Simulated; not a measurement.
Computed with DFT PBE, scalar-relativistic, plane waves, PAW. All cells share a 420 eV cutoff and Γ-centred k meshes spaced about 0.3 Å⁻¹ or finer (0.25 for metals, 2π included). These runs have no spin polarisation.

Temperature and zero-point effects are left out.

Two forms of ZnNi were relaxed alike.

A. Space group P4/nmm (No. 129), tetragonal, a = 2.657 Å, c = 7.061 Å. Around Zn lie 4 Ni at 2.51 Å, 4 Zn at 2.66 Å and 4 Zn at 2.82 Å; Ni is surrounded by 4 Ni at 2.48 Å, 4 Zn at 2.51 Å and 4 Ni at 2.66 Å.

B. Space group P4/mmm (No. 123), tetragonal, a = 2.713 Å, c = 3.280 Å. Around Zn lie 8 Ni at 2.52 Å and 4 Zn at 2.71 Å; around Ni lie 8 Zn at 2.52 Å and 4 Ni at 2.71 Å.

Problem. Which is lower in energy, and by how much?

Solution. B is lower, by 143 meV/atom. A has Zn and Ni ordered on fcc sites, space group P4/nmm (No. 129), 12.5 Å³/atom and no gap on its mesh; B has the CuAu (L1_0) type, space group P4/mmm (No. 123), 12.1 Å³/atom and no gap. The denser one is the lower, and pressure would at first widen the difference. Both come from trial cells of a structure search. The part of the Crystallography Open Database at hand lists ZnNi in space groups No. 123, 216, 221, among them P4/mmm; no cell here was matched to those entries.

Trial moments fell under 0.15 μB along the way in P4/nmm and P4/mmm; another start might hold them. Cells relaxed within their symmetry can be saddle points.

Time and hardware: 4 of the runs behind this (PBE cell relaxation; inputs of 2 to 4 atoms) took 29 s to 1.9 min of wall time each, on one thread of Arm Neoverse V1. Launch command: `dft run input.yaml --threads 1 --pin off --max-ram 2560MiB --backend cpu --events-out ev --progress --plain --runs-dir out`. The hosts were shared, so the times are rough. The program was a development build.
